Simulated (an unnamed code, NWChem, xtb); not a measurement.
Computed against measured: dipole moment

8 molecules with two or more fluorines; the dipole moment in D, computed less measured. Shapes, held fixed at every level: PBE0-D4/def2-TZVP. No vibrational averaging. Dipoles are compared by magnitude; molecules under 1 D, whose direction can flip, are left out. Programs: unnamed code, NWChem 7.3.0, xtb 6.7.1. Measured values: NIST CCCBDB.

Levels: A = GFN1-xTB; B = r2SCAN-D4/def2-TZVPP; C = B3LYP/6-31G* (spherical functions); D = B3LYP-D4/def2-TZVPP; E = wB97M-V/def2-TZVPP.

```json
{"molecule": "CH2F2 (difluoromethane)", "measured": "1.97", "A": "+0.44", "B": "-0.17", "C": "-0.28", "D": "-0.10", "E": "-0.11"}
{"molecule": "CHBrF2 (SMILES FC(F)Br)", "measured": "1.50", "A": "+0.36", "B": "-0.14", "C": "-0.11", "D": "-0.13", "E": "-0.13"}
{"molecule": "CHF3 (trifluoromethane)", "measured": "1.65", "A": "+0.43", "B": "-0.15", "C": "-0.26", "D": "-0.08", "E": "-0.09"}
{"molecule": "SO2F2 (sulfuryl fluoride)", "measured": "1.12", "A": "+0.18", "B": "+0.02", "C": "+0.06", "D": "+0.01", "E": "+0.04"}
{"molecule": "C2F3N (cyanotrifluoromethane)", "measured": "1.33", "A": "-0.76", "B": "+0.16", "C": "+0.14", "D": "+0.07", "E": "+0.07"}
{"molecule": "C2H2F2 (vinylidene fluoride)", "measured": "1.38", "A": "+0.25", "B": "-0.34", "C": "-0.43", "D": "-0.21", "E": "-0.24"}
{"molecule": "C2H3F3 (1,1,1-trifluoroethane)", "measured": "2.32", "A": "+0.46", "B": "-0.09", "C": "-0.31", "D": "-0.03", "E": "-0.04"}
{"molecule": "C2H4F2 (1,1-difluoroethane)", "measured": "2.27", "A": "+0.47", "B": "-0.13", "C": "-0.33", "D": "-0.07", "E": "-0.08"}
```

Question: Sum up the errors.

Answer: 
```tsv
level	kind	mean error	mean absolute error	worst case
GFN1-xTB	semi-empirical	+0.229	0.419	C2F3N
r2SCAN-D4/def2-TZVPP	meta-GGA	-0.105	0.150	C2H2F2
B3LYP/6-31G* (spherical functions)	global hybrid	-0.190	0.240	C2H2F2
B3LYP-D4/def2-TZVPP	global hybrid	-0.068	0.087	C2H2F2
wB97M-V/def2-TZVPP	range-separated hybrid	-0.072	0.100	C2H2F2
```

On this set B3LYP-D4/def2-TZVPP has the smallest mean absolute error and GFN1-xTB the largest. GFN1-xTB is too high in 7 of 8; r2SCAN-D4/def2-TZVPP is too low in 6 of 8; B3LYP/6-31G* (spherical functions) is too low in 6 of 8; B3LYP-D4/def2-TZVPP is too low in 6 of 8; wB97M-V/def2-TZVPP is too low in 6 of 8. The levels differ in basis as well as in method. The tabulated value of C2F3N is in doubt (older tables, estimates, or at odds with other calculations) and kept here. Over the 7 molecules whose values aren't doubted the mean absolute errors are A 0.370; B 0.149; C 0.254; D 0.090; E 0.104. The smallest two are near a tie. Relativity is left out for Br. The set is small.

The errors follow how the bond dipoles add. In the hydrofluorocarbons the polar C–F bonds largely set the net moment, so GFN1-xTB's overshoot suggests too much charge separation towards fluorine, while the density functionals err the other way. In C2F3N the CF3 group opposes the stronger nitrile dipole, so the same bias should reverse sign, as it does at every level, though the doubtful reference makes this only suggestive.

With B3LYP, going from 6-31G* to the larger basis raises the moment in all five hydrofluorocarbons, probably because fluorine's lone-pair density is better described; CHBrF2 breaks the pattern, with a marginally lower moment. Vinylidene fluoride is the hardest case for all the density functionals. There, π donation from fluorine into the C=C bond opposes the σ polarisation, and an overestimate of that donation would lower the moment, although remaining basis error could contribute. The small errors for SO2F2 don't establish accurate individual bond polarities, since its S–O and S–F contributions partly cancel.

Wall time of the runs: B3LYP-D4/def2-TZVPP single point in the unnamed code (8 runs, 5 to 8 atoms), 0.65 to 3.7 s each on 2 to 4 threads; r2SCAN-D4/def2-TZVPP single point in the unnamed code (8 runs, 5 to 8 atoms), 0.9 to 4.2 s each on 2 to 4 threads; wB97M-V/def2-TZVPP single point in the unnamed code (8 runs, 5 to 8 atoms), 1.6 to 9 s each on 2 to 4 threads; PBE0-D4/def2-TZVP vibrational analysis in the unnamed code (8 runs, 5 to 8 atoms), 7 to 87 s each on 2 to 4 threads. They ran on various AMD EPYC, Arm Neoverse and Intel Xeon processors (where recorded). The times give a sense of scale, and aren't a controlled comparison. Some hosts were shared with other jobs. The unnamed code was a development build.
